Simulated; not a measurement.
Structure: CaTi2PbO6 on the sites of the cubic perovskite structure (relaxed group P4/mmm), at its r2SCAN minimum. The symmetry is P4/mmm (No. 123, tetragonal); a = 3.892 Å, c = 7.795 Å in the conventional setting, 11.81 Å³ an atom. Around Pb lie 12 O at 2.75–2.82 Å; around Ti lie 6 O at 1.91–1.99 Å; around O lie 2 Ti at 1.95 Å and 2 Ca at 2.69 Å and 2 Pb at 2.82 Å; around O lie 2 Ti at 1.99 Å and 4 Pb at 2.75 Å; around Ca lie 12 O at 2.69–2.75 Å; around O lie 2 Ti at 1.91 Å and 4 Ca at 2.75 Å.

```xyz
10
Lattice="3.8918 0.0000 0.0000 0.0000 3.8918 0.0000 0.0000 0.0000 7.7946" Properties=species:S:1:pos:R:3 pbc="T T T"
Pb    0.0000    0.0000    0.0000
Ti    1.9459    1.9459    1.9909
O     0.0000    1.9459    2.0356
O     1.9459    0.0000    2.0356
O     1.9459    1.9459    0.0000
Ca    0.0000    0.0000    3.8973
Ti    1.9459    1.9459    5.8037
O     0.0000    1.9459    5.7590
O     1.9459    0.0000    5.7590
O     1.9459    1.9459    3.8973
```

4 runs of a plane-wave code on this cell differ in the functional (and in the settings that go with it). Levels are in eV from each run's valence top; v1 is the last filled band, c1 the first empty one.

Run A, mean stress 0.0 GPa (compression positive):
```tsv
point	v4	v3	v2	v1	c1	c2
Γ	-0.74	-0.61	-0.55	-0.55	2.33	2.36
X	-0.75	-0.72	-0.18	-0.05	2.43	4.16
M	-0.06	-0.03	-0.03	-0.02	4.17	4.17
Z	-0.79	-0.61	-0.61	-0.54	2.33	2.42
R	-1.23	-0.91	-0.61	-0.09	3.30	3.43
A	-0.48	-0.48	-0.08	0.00	4.19	4.19
```

Run B, mean stress -1.6 GPa (compression positive):
```tsv
point	v4	v3	v2	v1	c1	c2
Γ	-0.89	-0.75	-0.70	-0.70	3.29	3.33
X	-0.90	-0.87	-0.16	-0.04	3.41	5.08
M	-0.16	-0.13	-0.13	-0.12	5.35	5.35
Z	-0.95	-0.75	-0.75	-0.55	3.30	3.40
R	-1.44	-1.01	-0.74	0.00	4.36	4.51
A	-0.62	-0.62	-0.18	-0.10	5.35	5.35
```

Run C, mean stress +4.3 GPa (compression positive):
```tsv
point	v4	v3	v2	v1	c1	c2
Γ	-0.71	-0.58	-0.53	-0.53	1.96	1.99
X	-0.72	-0.69	-0.23	-0.05	2.06	3.81
M	-0.07	-0.03	-0.03	-0.02	3.81	3.81
Z	-0.76	-0.58	-0.58	-0.55	1.96	2.06
R	-1.20	-0.90	-0.61	-0.13	2.95	3.08
A	-0.48	-0.48	-0.08	0.00	3.82	3.82
```

Run D, mean stress -1.7 GPa (compression positive):
```tsv
point	v4	v3	v2	v1	c1	c2
Γ	-0.91	-0.77	-0.71	-0.71	4.01	4.05
X	-0.91	-0.88	-0.18	-0.04	4.13	5.78
M	-0.19	-0.15	-0.15	-0.14	6.10	6.10
Z	-0.96	-0.77	-0.77	-0.56	4.02	4.12
R	-1.47	-1.04	-0.77	0.00	5.10	5.25
A	-0.65	-0.65	-0.21	-0.13	6.09	6.09
```

Task: Match the runs to PBE, r2SCAN, HSE06, PBE0.

Result: A is r2SCAN, B is HSE06, C is PBE, D is PBE0. In order of the gap: PBE 1.96, r2SCAN 2.33, HSE06 3.29, PBE0 4.01 eV. The stress vanishes for r2SCAN, which relaxed the cell.

No spin polarisation. The prototype was imposed, so other structures may be more stable.

Spin-orbit coupling is left out; in compounds of Pb, Bi, Tl or Hg it can lower a gap by up to about 1 eV, split its edges or invert the bands.

The stress of a hybrid is loosely converged in these runs.

The meshes of the hybrids are coarse, so their gaps aren't converged to the digits shown.

Wall times with 10 atoms in the input: PBE band structure, 8.2 s; r2SCAN single point, 10 s; r2SCAN relaxation, 40 s; PBE relaxation, 56 s; PBE0 single point, 66 s; HSE06 single point, 78 s. They ran on 4 threads of Arm Neoverse V1. Launch command: `dft run input.yaml --threads 4 --pin off --max-ram 6451MiB --backend cpu --events-out ev --progress --plain --runs-dir out`. This isn't a like-for-like benchmark. The hosts were shared, so the times are rough. The program was a development build.
